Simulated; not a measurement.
Crystal: AlP.

```xyz
2
Lattice="3.5592 0.0000 0.0000 0.0000 3.5592 0.0000 0.0000 0.0000 3.5592" Properties=species:S:1:pos:R:3 pbc="T T T"
Al    1.7796    1.7796    1.7796
P     0.0000    0.0000    0.0000
```

The cell was built by a generator and needn't be a form met in nature.

* Program: an electronic-structure code
* Task: relaxation of cell and atoms
* Functional: revPBE
* Dispersion: D4
* Potentials or basis: built-in PAW
* Cutoff: 420 eV (not typed: the program's choice for these potentials)
* k mesh: 8 × 8 × 8
* Occupations: fermi-dirac, width 0.05 eV
* Spin: no spin polarisation

At the start: volume 22.54 Å³/atom.

**Question.** How do energy, volume and symmetry change on relaxing?

**Answer.** It ends after 7 steps and the volume is 14.16 Å³/atom (-37.2 %); space group Pm-3m (No. 221, to 0.05 Å).

Step by step:
```
step  energy change (eV)  largest force (eV/Å)  volume (Å³)
   1              0.0000                0.0000        45.09
   2             -0.6705                0.0000        38.81
   3             -1.2037                0.0000        33.14
   4             -1.4123                0.0000        28.06
   5             -1.4130                0.0000        28.34
   6             -1.4130                0.0000        28.31
   7             -1.4122                0.0000        28.31
```

Final structure:
```
Al P
1.0
     3.04790    0.00000    0.00000
     0.00000    3.04790    0.00000
     0.00000    0.00000    3.04790
Al P
1 1
Direct
  0.50000 0.50000 0.50000
  0.00000 0.00000 0.00000
```

Caveat: the volume moved by over 15 %; the plane-wave basis is chosen anew once the cell has moved, so the energies of steps on either side of that aren't comparable; pairwise dispersion overbinds metals, which lowers pressure and volume; the PAW data sets come from PBE, with cores solved anew for the run's functional, which leaves a small shift of forces and pressure.

The revPBE+D4 cell relaxation behind this (2 atoms in its input) took 8.6 s of wall time on 2 threads of Intel Xeon at 2.7 GHz, with a peak memory of 0.33 GiB. Launch command: `dft run input.yaml --threads 2 --pin off --max-ram 5632MiB --backend cpu --events-out ev --progress --plain --runs-dir out`. The host was shared, and the program was a development build.
